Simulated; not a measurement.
Rb3Sb, BiF3 type, relaxed with r2SCAN in a plane-wave code: it is cubic, Fm-3m (No. 225); conventional cell a = 8.836 Å, 43.12 Å³ an atom. Rb is surrounded by 4 Rb at 3.83 Å and 4 Sb at 3.83 Å; Rb is surrounded by 8 Rb at 3.83 Å and 6 Sb at 4.42 Å; Sb is surrounded by 14 Rb at 3.83–4.42 Å. The primitive cell holds 4 atoms in 172.49 Å³. The calculation is spin-unpolarised, and the structure need not be a phase that has been made.

Computed values: PBE gives a gap of 0.53 eV and PBE0 (25 % exact exchange) 1.70 eV; one over PBE's mean ε∞ is 0.134. HSE06 (4×4×4) gives a least gap of 1.11 eV and a least direct gap of 1.26 eV. r2SCAN's ε∞ is 6.01.

Task: What is the density?

Result: The cell holds 3 Rb, 1 Sb: M = 3×85.468 + 1×121.760 = 378.16 u in V = 172.49 Å³. ρ = 1.66054 × M/V = 1.66054 × 378.16/172.49 = 3.640 g/cm³, for the static r2SCAN lattice.

Task: Taking the gap as linear in the share of unscreened exchange, estimate the gap of the hybrid whose share is 1/ε∞.

Result: The slope is (1.70 − 0.53)/0.25 = 4.68 eV per unit share, so E_g ≈ 0.53 + 4.68 × 0.134 = 1.16 eV. The run with that share gives 1.14 eV (4×4×4 mesh), -0.02 eV from the straight line.

Task: At what wavelength does absorption set in by HSE06, excitons left aside?

Result: λ = 1239.84 eV nm/E: 1117 nm for the least gap, where it needs phonons and is weak, and 984 nm for direct transitions. That lies in the infrared.

Task: What refractive index and reflectivity at normal incidence follow, below the gap and above the phonons?

Result: n = √6.01 = 2.452; R = ((n − 1)/(n + 1))² = (1.452/3.452)² = 17.7 % a face.

No spin-orbit coupling is included; it can move band edges with weight on the heavy atoms by tenths of an eV.

The meshes of the hybrids are coarse, so their gaps aren't converged to the digits shown.

Cost: 9 timed runs behind this (inputs of 4 atoms) took 2.7 s to 2.8 min of wall time each (median 70 s), on 2 threads of Arm Neoverse V1. Among them: PBE band structure, 4.9 s; PBE relaxation, 9.4 s; r2SCAN relaxation, 12 s; HSE06 single point, 1.9 min; PBE0 single point, 1.9 min. Launch command: `dft run input.yaml --threads 2 --pin off --max-ram 2211MiB --backend cpu --events-out ev --progress --plain --runs-dir out`. This isn't a like-for-like benchmark. The hosts were shared, and the program was a development build.
